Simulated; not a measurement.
This guess for Zn₂SnO₄ is about to be relaxed.

```yaml
crystal:
  lattice:
    - [3.15000, -4.45000, 0.00000]
    - [3.15000, 4.45000, 0.00000]
    - [0.00000, 0.00000, 3.15000]
  atoms:
    - { symbol: Zn, position: [0.50000, 0.00000, 0.50000] }
    - { symbol: Zn, position: [0.00000, 0.50000, 0.50000] }
    - { symbol: Sn, position: [0.00000, 0.00000, 0.00000] }
    - { symbol: O, position: [0.78500, 0.78500, 0.50000] }
    - { symbol: O, position: [0.21500, 0.21500, 0.50000] }
    - { symbol: O, position: [0.76600, 0.23400, 0.00000] }
    - { symbol: O, position: [0.23400, 0.76600, 0.00000] }
```

These are results of an electronic-structure code, DFT PBE, scalar-relativistic, plane waves, PAW, not measurements. Cutoff 420 eV, Gaussian smearing, Γ-centred meshes. Cell and atoms relax first on a coarse mesh, the cell is then made exact in the group found at 0.06 to 0.08 Å, and last on a converged mesh; the steps can't lower the symmetry of their start. No spin polarisation.

A guess keeps its type if space group and coordination stay and the shape of the cell changes little (axis ratios within about 15 %, angles within 6°); the volume may change.

**Question.** Does this structure survive the relaxation?

**Answer.** It keeps its type. The symmetry stays Cmmm (No. 65). The volume per atom shrinks by 2.8 %, from 12.6 to 12.3 Å³. The shortest distance stays 2.08 Å (Sn–O). Counting neighbours within 15 % of an atom's shortest distance, the start has O 4/5, Sn 6, Zn 6 and the end O 4/5, Sn 6, Zn 6.

The last run used a 6×6×8 mesh (in the run's order of axes) for its 7-atom cell and Gaussian smearing of 0.02 eV. Symmetry constrained the relaxation, so the result can be a saddle point. Another cell of the same search, in Imma, lies 144 meV/atom lower, so this cell isn't the stable form at this level.

In counts of neighbours, a slash parts the counts of unlike sites.

Time and hardware: 3 of the runs behind this (PBE cell relaxation; inputs of 7 to 14 atoms) took 33 s to 11 min of wall time each, on one thread of Intel Xeon at 2.5 GHz (Skylake/Cascade Lake). Launch command: `dft run input.yaml --threads 1 --pin off --max-ram 2560MiB --backend cpu --events-out ev --progress --plain --runs-dir out`. The hosts were shared, and the program was a development build.
